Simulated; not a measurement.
# Nb4N3: the cost of one run

Method: DFT PBE, scalar-relativistic, plane waves, PAW.

1 further run of the same task is left out (it didn't finish).

### 1 The starting structure

It takes space group P-6m2 (No. 187, hexagonal). Conventional cell: a = 3.177 Å, b = 3.177 Å, c = 10.941 Å, α = 90.00°, β = 90.00°, γ = 120.00°. Nb (site symmetry -6m2) is surrounded by 6 N at 2.31 Å. Around Nb (site symmetry 3m) lie 3 N at 2.31 Å. Nb (site symmetry -6m2) is surrounded by 3 N at 1.83 Å. N (site symmetry 3m) is surrounded by 6 Nb at 2.31 Å. N (site symmetry -6m2) is surrounded by 3 Nb at 1.83 Å.

Coordinates:

```
Nb N
1.0
     3.17706    0.00000    0.00000
    -1.58853    2.75141    0.00000
     0.00000    0.00000   10.94079
Nb N
4 3
Cartesian
  0.0000 0.0000 5.4704
  0.0000 0.0000 8.2699
  0.0000 0.0000 2.6709
  1.5885 0.9171 0.0000
  1.5885 0.9171 4.0680
  1.5885 0.9171 6.8727
  0.0000 1.8343 0.0000
```

It is the end of an earlier relaxation with the same method, from a generated guess; it needn't be the stable form of this composition. At a tolerance of 0.05 Å it has space group P-6m2 (No. 187); it has 13.66 Å³/atom, an uncorrected energy of -0.29 eV/atom over the elements.

### 2 Bands, states and charges

The input, input.yaml:

```yaml
crystal:
  lattice:
    - [3.1770577984, 0.0, 0.0]
    - [-1.5885288992, 2.7514127627, 0.0]
    - [0.0, 0.0, 10.9407889706]
  atoms:
    - { symbol: Nb, position: [0.0, 0.0, 0.5] }
    - { symbol: Nb, position: [0.0, 0.0, 0.7558808887] }
    - { symbol: Nb, position: [0.0, 0.0, 0.2441191113] }
    - { symbol: Nb, position: [0.6666666667, 0.3333333333, 0.0] }
    - { symbol: "N", position: [0.6666666667, 0.3333333333, 0.3718235821] }
    - { symbol: "N", position: [0.6666666667, 0.3333333333, 0.6281764179] }
    - { symbol: "N", position: [0.3333333333, 0.6666666667, 0.0] }
basis:
  ecutwfc: 420
kpoints:
  mp_grid: { grid: [12, 12, 4] }
  band_path:
    path:
      - [[0.0, 0.0, 0.0], [0.5, 0.0, 0.0], [0.33333333, 0.33333333, 0.0], [0.0, 0.0, 0.0], [0.0, 0.0, 0.5], [0.5, 0.0, 0.5], [0.33333333, 0.33333333, 0.5], [0.0, 0.0, 0.5]]
      - [[0.5, 0.0, 0.5], [0.5, 0.0, 0.0]]
      - [[0.33333333, 0.33333333, 0.5], [0.33333333, 0.33333333, 0.0]]
    npoints: 14
hamiltonian:
  xc: pbe
scf:
  occupations: { method: gaussian, width: 0.1 }
  n_extra_bands: 17
output:
  forces: true
  stress: true
  eigenvalues: true
  populations: true
  dos: { projected: true, de: 0.02, nscf_kmesh: { grid: [15, 15, 5] } }
  bader: true
  write_density: true
  write_potential: true
  elf: true
  volumetric_format: npy
```

The run is started by

```
$ dft run input.yaml --threads 1 --pin off --max-ram 2560MiB --backend cpu --events-out ev --progress --plain --runs-dir out
```

What time and memory should one allow on 1 thread of Intel Xeon Platinum 8259CL at 2.50GHz (Skylake/Cascade Lake), shared host?

About 2.4 min, with a peak of 0.68 GiB.
